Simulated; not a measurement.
ZrZn3C3: from a trial structure to a relaxed crystal

These are results of DFT PBE, scalar-relativistic, plane waves, PAW, not measurements. Cutoff 420 eV, Γ-centred k mesh, Gaussian smearing, no spin polarisation in the final step.

The start puts ZrZn3C3 on the sites of a reported Ca3PCl3 cell (Pm-3m, No. 221), with Zr in place of P, C in place of Ca, Zn in place of Cl, at a guessed volume.

```
CELL_PARAMETERS angstrom
4.40865 0.00000 0.00000
0.00000 4.40865 0.00000
0.00000 0.00000 4.40865
ATOMIC_POSITIONS crystal
Zr 0.00000 0.00000 0.00000
Zn 0.00000 0.50000 0.50000
Zn 0.50000 0.00000 0.50000
Zn 0.50000 0.50000 0.00000
C 0.50000 0.00000 0.00000
C 0.00000 0.50000 0.00000
C 0.00000 0.00000 0.50000
```

Cell and atoms relax at zero pressure; the relaxation can't lower the symmetry of the start. After a coarse first stage the cell is made exact in the group found at 0.06 Å.

Energies over the elements count from the elements' standard structures at the same level, with no empirical corrections.

(1) Which crystal results?

(2) What are its volume, energy, density and gap?

## Answers

(1) It keeps Pm-3m (No. 221). Conventional cell: a = 4.502 Å. Zr is coordinated by 6 C at 2.25 Å; Zn has 4 C at 2.25 Å; around C lie 2 Zr at 2.25 Å and 4 Zn at 2.25 Å.

```cif
data_structure
_symmetry_space_group_name_H-M 'Pm-3m'
_symmetry_Int_Tables_number 221
_cell_length_a 4.5017
_cell_length_b 4.5017
_cell_length_c 4.5017
_cell_angle_alpha 90.000
_cell_angle_beta 90.000
_cell_angle_gamma 90.000
_cell_volume 91.23
loop_
_atom_site_label
_atom_site_type_symbol
_atom_site_symmetry_multiplicity
_atom_site_Wyckoff_symbol
_atom_site_fract_x
_atom_site_fract_y
_atom_site_fract_z
_atom_site_occupancy
Zr1 Zr 1 a 0.00000 0.00000 0.00000 1
Zn1 Zn 3 c 0.00000 0.50000 0.50000 1
C1 C 3 d 0.50000 0.00000 0.00000 1
```

(2) The volume per atom is 13.03 Å³. The density is 5.89 g/cm³ and the energy over the elements is 0.75 eV/atom. The gap on the 8×8×8 mesh is 0 eV (a metal).

The final run used a 8×8×8 mesh on its 7-atom cell and 0.10 eV smearing. For metals, differences of a few meV/atom aren't resolved. Symmetry constrained the relaxation, so the result can be a saddle point.

Cost: 3 runs of about 0.83 core-minutes in all, on Arm Neoverse V1 (shared hosts).